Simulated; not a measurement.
## Competing defect configurations in rutile SiO2, charge 0

Calculated with an electronic-structure code (density functional theory, PAW, plane waves); no spin–orbit coupling unless a column names it. Supercell Si22Zr2O48, charge 0, a = 8.389 Å, b = 8.389 Å, c = 8.036 Å, α = 90.00°, β = 90.00°, γ = 90.00°, the single k point (¼, ¼, ¼) without its symmetry partners. All starts hold the same atoms, so total energies compare directly. Each was relaxed with PBEsol in a fixed cell; other functionals are single points on PBEsol atoms.

Starts (places in fractions of the cell):
- start 1: Zr started on a Si site and Zr started on a Si site, 2.68 Å apart on the ideal sites at (0.500, 0.500, 0.333; 0.500, 0.500, 0.000)
- start 2: Zr started on a Si site and Zr started on a Si site, 3.25 Å apart on the ideal sites at (0.500, 0.500, 0.333; 0.250, 0.250, 0.167)
- start 3: Zr started on a Si site and Zr started on a Si site, 4.19 Å apart on the ideal sites at (0.500, 0.500, 0.333; 0.000, 0.500, 0.333)
- start 4: Zr started on a Si site and Zr started on a Si site, 6.51 Å apart on the ideal sites at (0.500, 0.500, 0.333; 0.000, 0.000, 0.000)

Problem. Which start is likely to end lowest, and by about how much?

Solution. PBEsol: start 3, by 0.25 eV over the next; r²SCAN: start 3, by 0.33 eV over the next.

```
  start  PBEsol energy above the lowest (eV)  r²SCAN energy above the lowest (eV)  moment (μB; PBEsol, r²SCAN)    nearest atoms at the end (Å)
start 1                                 0.77                                 0.96                  0 (no spin)  O 1.90, O 1.93, O 2.00, O 2.01
start 2                                 0.25                                 0.33                  0 (no spin)  O 1.92, O 1.93, O 1.94, O 2.01
start 3                                 0.00                                 0.00                  0 (no spin)  O 1.93, O 1.93, O 1.99, O 2.04
start 4                                 0.44                                 0.52                  0 (no spin)  O 1.91, O 1.92, O 1.99, O 1.99
```

The functionals agree on the lowest. By r²SCAN the Boltzmann weight of the second against the lowest is about 0.02 at 1000 K, before site counts and vibrations. In start 3 the two lie half a cell apart, so each meets a partner on both sides. By r²SCAN, against the pair started farthest apart (start 4), the nearest (start 1) lies 0.44 eV higher, and the lowest (start 3) binds by 0.52 eV; the far pair isn't yet free of its partner and images.

Nearest atoms count from the first placed atom, else from the first vacant site. Each end is a point of small forces, not tested as a minimum, and a lower structure may exist that no start reached.

Wall time of the runs with 72 atoms in the input: r2SCAN single point (4 runs), 24 to 26 s each; PBEsol relaxation (4 runs), 31 to 49 s each. They ran on 7 threads of Arm Neoverse V2. Launch command: `dft run in.yaml --threads 7 --pin off --max-ram 13300MiB --runs-dir r --events-out ev --progress --plain`. This isn't a like-for-like benchmark. The hosts were shared with other jobs. The program was a development build.
